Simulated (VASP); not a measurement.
# C₃NH₃O: dipole of a molecule

C₃NH₃O, molecule in box, 8 atoms in the cell. PBE0; PAW potentials C, O, N, H (PBE set).

Vacuum between images (Å): 15; Starting geometry: molecule relaxed first with PBE.

## Input

INCAR:
```
SYSTEM = H3C3NO
PREC = Accurate
ENCUT = 725
EDIFF = 1E-7
ISMEAR = 0
SIGMA = 0.01
LREAL = .False.
LASPH = .True.
ALGO = All
NELM = 120
LWAVE = .False.
LCHARG = .False.
GGA = PE
LHFCALC = .True.
AEXX = 0.25
ISYM = 0
PRECFOCK = Fast
ISEARCH = 1
HFRCUT = -1
IDIPOL = 4
DIPOL = 0.5 0.5 0.5
LDIPOL = .True.
LVHAR = .True.
```

KPOINTS:
```
Automatic mesh
0
Gamma
  1 1 1
  0 0 0
```

POSCAR:
```
H3C3NO
1.0
   18.7100000000      0.0000000000      0.0000000000
    0.0000000000     18.7100000000      0.0000000000
    0.0000000000      0.0000000000     18.7100000000
C O N H
3 1 1 3
Direct
    0.4778173834      0.5457625927      0.5170681563
    0.5353756347      0.5064055391      0.4965740956
    0.4381219841      0.4468321440      0.4776727525
    0.5108116764      0.4419373264      0.4708191714
    0.4156272352      0.5067393795      0.5045874840
    0.4764235335      0.5990607383      0.5397983761
    0.5926802373      0.5142195039      0.4961233285
    0.4073197627      0.4009392617      0.4602016239
```

Commands:
```
cat potpaw_PBE.64/C/POTCAR potpaw_PBE.64/O/POTCAR potpaw_PBE.64/N/POTCAR potpaw_PBE.64/H/POTCAR > POTCAR
mpirun -np 4 vasp_gam > vasp.out
```

## Result

- Dipole moment (D): 1.51
- HOMO under the vacuum level (eV): 7.39
- HOMO-LUMO gap (eV): 6.95

VASP 6.6.1 took 281 s on 4 cores (AMD EPYC 9R45 (Zen 5)), a shared host.
